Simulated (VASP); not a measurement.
# CoO: G0W0

CoO, I4/mmm (no. 139), 2 atoms in the cell. HSE06, GW; PAW potentials Co_GW, O_GW (PBE set).

GW scheme: G0W0; Iterations: 1; Orbital cutoff (eV): 500; Response cutoff (eV): 130; Empty bands, in units of the plane waves under the response cutoff: 0.8; Frequency points: 48.

## Input

INCAR.step1:
```
SYSTEM = CoO
  ALGO = Normal
  EDIFF = 1E-5
  ENCUT = 500
  GGA = PE
  ISMEAR = 0
  ISPIN = 2
  KPAR = 4
  LASPH = .TRUE.
  LCHARG = .FALSE.
  LMAXMIX = 4
  LORBIT = 11
  LREAL = .FALSE.
  LWAVE = .TRUE.
  MAGMOM = 2 0
  PREC = Accurate
  SIGMA = 0.05
```

INCAR.step2, as INCAR.step1 but for:
```
- ALGO = Normal
- EDIFF = 1E-5
+ ALGO = All
+ EDIFF = 1E-8
+ HFSCREEN = 0.2
+ ISEARCH = 1
+ ISTART = 1
+ LHFCALC = .TRUE.
+ NELM = 150
+ PRECFOCK = Fast
```

INCAR.step3, as INCAR.step2 but for:
```
- ALGO = All
- ISEARCH = 1
- NELM = 150
+ ALGO = Exact
+ LOPTICS = .TRUE.
+ NBANDS = 56
+ NELM = 1
```

INCAR.step4, as INCAR.step3 but for:
```
- ALGO = Exact
- EDIFF = 1E-8
- LOPTICS = .TRUE.
- LWAVE = .TRUE.
- NELM = 1
+ ALGO = EVGW0
+ ENCUTGW = 130
+ LWAVE = .FALSE.
+ NBANDSGW = 16
+ NELMGW = 1
+ NOMEGA = 48
```

KPOINTS:
```
k-points
0
Gamma
  3 3 3
```

POSCAR:
```
CoO
1.0
   -1.5080000000      1.5080000000      2.1072475377
    1.5080000000     -1.5080000000      2.1072475377
    1.5080000000      1.5080000000     -2.1072475377
Co O
1 1
Direct
    0.0000000000      0.0000000000      0.0000000000
    0.5000000000      0.5000000000      0.0000000000
```

Commands (each step's output is kept before the next begins):
```
cat potpaw_PBE.64/Co_GW/POTCAR potpaw_PBE.64/O_GW/POTCAR > POTCAR
cp INCAR.step1 INCAR
mpirun -np 4 vasp_std > vasp.out
cp INCAR.step2 INCAR
mpirun -np 4 vasp_std > vasp.out
cp INCAR.step3 INCAR
mpirun -np 4 vasp_std > vasp.out
cp INCAR.step4 INCAR
mpirun -np 4 vasp_std > vasp.out
```

## Result

- Quasiparticle gap on the mesh (eV): 3.46
- Gap of the starting point on the mesh (eV): 2.77
- Quasiparticle gap at the zone centre (eV): 4.88
- Starting gap at the zone centre (eV): 4.21
- Correction of the gap between the band edges on the mesh (eV): 0.69
- Shift of the valence top (eV): 0.50
- Shift of the conduction bottom (eV): 1.20

Levels near the gap, spin 1:

| k point | band | start (eV) | quasiparticle (eV) |
|---|---|---|---|
| 0 0 0 | 4 | -0.80 | -0.62 |
| 0 0 0 | 5 | -0.72 | -0.50 |
| 0 0 0 | 6 | 0.17 | 0.28 |
| 0 0 0 | 7 | 1.01 | 1.30 |
| 0 0 0 | 8 | 1.15 | 1.44 |
| 0 0 0 | 9 | 1.15 | 1.44 |
| 0 0 0 | 10 | 6.93 | 7.44 |
| 0 0 0 | 11 | 22.73 | 22.66 |
| 0.3333 0 -0 | 4 | -2.54 | -2.25 |
| 0.3333 0 -0 | 5 | -0.26 | -0.11 |
| 0.3333 0 -0 | 6 | 0.11 | 0.24 |
| 0.3333 0 -0 | 7 | 1.03 | 1.13 |
| 0.3333 0 -0 | 8 | 3.17 | 3.44 |
| 0.3333 0 -0 | 9 | 3.27 | 3.55 |
| 0.3333 0 -0 | 10 | 10.54 | 11.06 |
| 0.3333 0 -0 | 11 | 16.47 | 17.05 |
| -0.3333 -0.3333 0.3333 | 4 | -0.90 | -0.71 |
| -0.3333 -0.3333 0.3333 | 5 | -0.48 | -0.33 |
| -0.3333 -0.3333 0.3333 | 6 | -0.45 | -0.24 |
| -0.3333 -0.3333 0.3333 | 7 | 0.85 | 0.99 |
| -0.3333 -0.3333 0.3333 | 8 | 1.00 | 1.18 |
| -0.3333 -0.3333 0.3333 | 9 | 1.00 | 1.18 |
| -0.3333 -0.3333 0.3333 | 10 | 12.05 | 12.75 |
| -0.3333 -0.3333 0.3333 | 11 | 16.87 | 17.36 |

Levels near the gap, spin 2:

| k point | band | start (eV) | quasiparticle (eV) |
|---|---|---|---|
| 0 0 0 | 4 | 1.93 | 2.22 |
| 0 0 0 | 5 | 1.95 | 2.56 |
| 0 0 0 | 6 | 2.03 | 2.55 |
| 0 0 0 | 7 | 6.24 | 7.68 |
| 0 0 0 | 8 | 7.04 | 8.43 |
| 0 0 0 | 9 | 7.58 | 8.24 |
| 0 0 0 | 10 | 7.74 | 9.23 |
| 0 0 0 | 11 | 22.64 | 22.66 |
| -0.3333 -0.3333 0.3333 | 4 | 0.63 | 0.83 |
| -0.3333 -0.3333 0.3333 | 5 | 1.13 | 1.72 |
| -0.3333 -0.3333 0.3333 | 6 | 3.47 | 3.98 |
| -0.3333 -0.3333 0.3333 | 7 | 7.85 | 9.31 |
| -0.3333 -0.3333 0.3333 | 8 | 8.19 | 9.46 |
| -0.3333 -0.3333 0.3333 | 9 | 8.24 | 9.73 |
| -0.3333 -0.3333 0.3333 | 10 | 13.34 | 14.17 |
| -0.3333 -0.3333 0.3333 | 11 | 17.63 | 18.13 |

Limits: the gaps are those between levels on the mesh, so a band edge that lies off it isn't seen; an odd mesh misses the points of the zone boundary, where band edges often lie; one Co atom in the cell forces ferromagnetic order, where such compounds are often antiferromagnetic.

VASP 6.6.1 took 238 s on 4 cores (Intel Xeon 6975P-C (Granite Rapids)), a shared host.
